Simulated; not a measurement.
Structure search for Sc2GaN3

All numbers below come from an electronic-structure code, DFT PBE, scalar-relativistic, plane waves, PAW. All cells share a 420 eV cutoff and Γ-centred k meshes spaced at most about 0.3 Å⁻¹ (about 0.25 or finer for metals, 2π included). Spin is collinear in cells that carry moments; the others ran without spin or lost their moments.

The zero of energy is the elements' standard structures at the same level (N₂ as a molecule); no fitted shifts are applied.

These are static total energies at zero pressure. The comparison covers the computed candidates alone. Kohn–Sham gaps at this level usually fall short of measured ones. The zero gap of P4/mmm may come from the functional, which often closes small gaps. Another magnetic order may lie lower.

Invented guesses were relaxed alike, and ends that match in structure, energy and magnetic state were merged. ΔE counts from the first row. Coordination counts N atoms around Ga and Sc (those within 1.25 times the shortest such distance or 1.15 times the sum of covalent radii, 1.27 where that leaves under three; a plus sign parts nearer from farther groups; the shortest distance is added where it exceeds 1.18 times the sum of covalent radii). The ends were matched against large subsets of the Crystallography Open Database and the Materials Project, so a missing match doesn't prove that a structure is unreported.

```
 #                            reached from  type and space group  atoms  Å³/atom               coordination  ΔE (meV/atom)  gap on mesh (eV)           moments  in databases
 1                   Li3CeBi2 type (P-3m1)       P-3m1 (No. 164)      6     10.9                 Sc 6, Ga 6              0              0.84              none      no match
 2     Sc and Ga ordered on wurtzite sites      P6_3mc (No. 186)     12     13.6                 Sc 4, Ga 4             24              2.21              none      no match
 3    Sc and Ga ordered on rock salt sites      I4/mmm (No. 139)      6     11.0                 Sc 6, Ga 6             24              0.48              none      no match
 4  Sc and Ga ordered on zinc blende sites        P3m1 (No. 156)      6     13.7                 Sc 4, Ga 4             73              2.33              none      no match
 5  Sc and Ga ordered on zinc blende sites       I-4m2 (No. 119)      6     13.6                 Sc 4, Ga 4             74              2.27              none      no match
 6                  Er2Mg3Ru type (P4/mmm)      P4/mmm (No. 123)      6     14.3               Sc 1+4, Ga 2            639              0.00  parallel, 0.6 μB      no match
 7                             random cell      P6/mmm (No. 191)      6     13.1      Sc 6, Ga 6 from 2.7 Å            679              0.00              none      no match
 8                    Eu2Al3Ag type (R-3m)        R-3m (No. 166)      6     13.1                 Sc 3, Ga 6            763              0.00              none      no match
 9                   ZrCo3B2 type (P6/mmm)      P6/mmm (No. 191)      6     13.5     Sc 6, Ga 12 from 3.2 Å            781              0.00              none      no match
10                             random cell      P6/mmm (No. 191)      6     17.5  Sc 6, Ga 12+12 from 4.6 Å           1865              0.00              none      no match
```

The lowest: Space group P-3m1 (No. 164), trigonal, a = 3.156 Å, c = 7.576 Å. Around Sc lie 6 N at 2.23–2.25 Å and 3 Ga at 3.07 Å; Ga has 6 N at 2.18 Å and 6 Sc at 3.07 Å; N on a site of symmetry 3m is surrounded by 3 Ga at 2.18 Å and 3 Sc at 2.23 Å; N on a site of symmetry -3m is surrounded by 6 Sc at 2.25 Å. Its energy over the elements is −1.232 eV/atom. A negative formation energy is needed for stability but isn't enough: competing phases decide. An observed structure of this formula, if there is one, may be missing.

```cif
data_structure
_symmetry_space_group_name_H-M 'P-3m1'
_symmetry_Int_Tables_number 164
_cell_length_a 3.1563
_cell_length_b 3.1563
_cell_length_c 7.5762
_cell_angle_alpha 90.000
_cell_angle_beta 90.000
_cell_angle_gamma 120.000
_cell_volume 65.37
loop_
_atom_site_label
_atom_site_type_symbol
_atom_site_symmetry_multiplicity
_atom_site_Wyckoff_symbol
_atom_site_fract_x
_atom_site_fract_y
_atom_site_fract_z
_atom_site_occupancy
Sc1 Sc 2 d 0.33333 0.66667 0.32667 1
Ga1 Ga 1 a 0.00000 0.00000 0.00000 1
N1 N 2 d 0.33333 0.66667 0.84194 1
N2 N 1 b 0.00000 0.00000 0.50000 1
```

The second: Space group P6_3mc (No. 186), hexagonal, a = 3.458 Å, c = 15.707 Å. Sc on its first site is surrounded by 4 N at 2.08–2.15 Å; Sc on its second site is surrounded by 4 N at 2.06–2.12 Å, 1 N at 2.98 Å and 3 Ga at 3.18 Å; Ga is surrounded by 4 N at 1.97–2.06 Å, 6 Sc at 3.18–3.33 Å and 1 N at 3.26 Å; N on its first site is surrounded by 1 Ga at 1.97 Å and 3 Sc at 2.06 Å; 2 more sites not described. Counting N atoms around Ga and Sc, the first has Sc 6, Ga 6 and the second has Sc 4, Ga 4. Shaken at random and relaxed again, row 1 came back. Cells without such a test can be saddle points. Some candidate types were left out of the draw beforehand, so a known form may be missing.
